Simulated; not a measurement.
## RuN: from a first guess to the relaxed zincblende type

First guess:

```yaml
crystal:
  lattice:
    - [0.00000, 2.23228, 2.23228]
    - [2.23228, 0.00000, 2.23228]
    - [2.23228, 2.23228, 0.00000]
  atoms:
    - { symbol: Ru, position: [0.00000, 0.00000, 0.00000] }
    - { symbol: N, position: [0.25000, 0.25000, 0.25000] }
```

Theory: DFT, PBE, PAW with the program's default frozen-core files, scalar-relativistic.

Cell and atoms relax within the symmetry of the start on a 14×14×14 k mesh with 0.08 eV Fermi–Dirac smearing.

The start is built from a prototype, known or not as a phase of this compound; the cutoff is 420 eV.

Spin polarisation is left out, and whether a magnetic state lies lower isn't shown here.

(1) What is the pressure of the first guess?

(2) What does it relax to?

(3) How much energy does the relaxation release?

Results:

(1) 16.37 GPa.

(2) a = 4.547 Å, b = 4.547 Å, c = 4.547 Å, α = 90.00°, β = 90.00°, γ = 90.00° (conventional cell), 11.75 Å³ per atom:
```xyz
2
Lattice="0.0000 2.2736 2.2736 2.2736 0.0000 2.2736 2.2736 2.2736 0.0000" Properties=species:S:1:pos:R:3 pbc="T T T"
Ru    0.0000    0.0000    0.0000
N     1.1368    1.1368    1.1368
```

(3) 31 meV/atom.

The run behind this (2 atoms in its input) needed 26 s of wall time on one thread of Arm Neoverse V1, with a peak memory of 0.34 GiB. Command: `dft run input.yaml --threads 1 --pin off --max-ram 2048MiB --backend cpu --events-out ev --progress --plain --runs-dir out`. The host was shared with other jobs. The program was a development build.
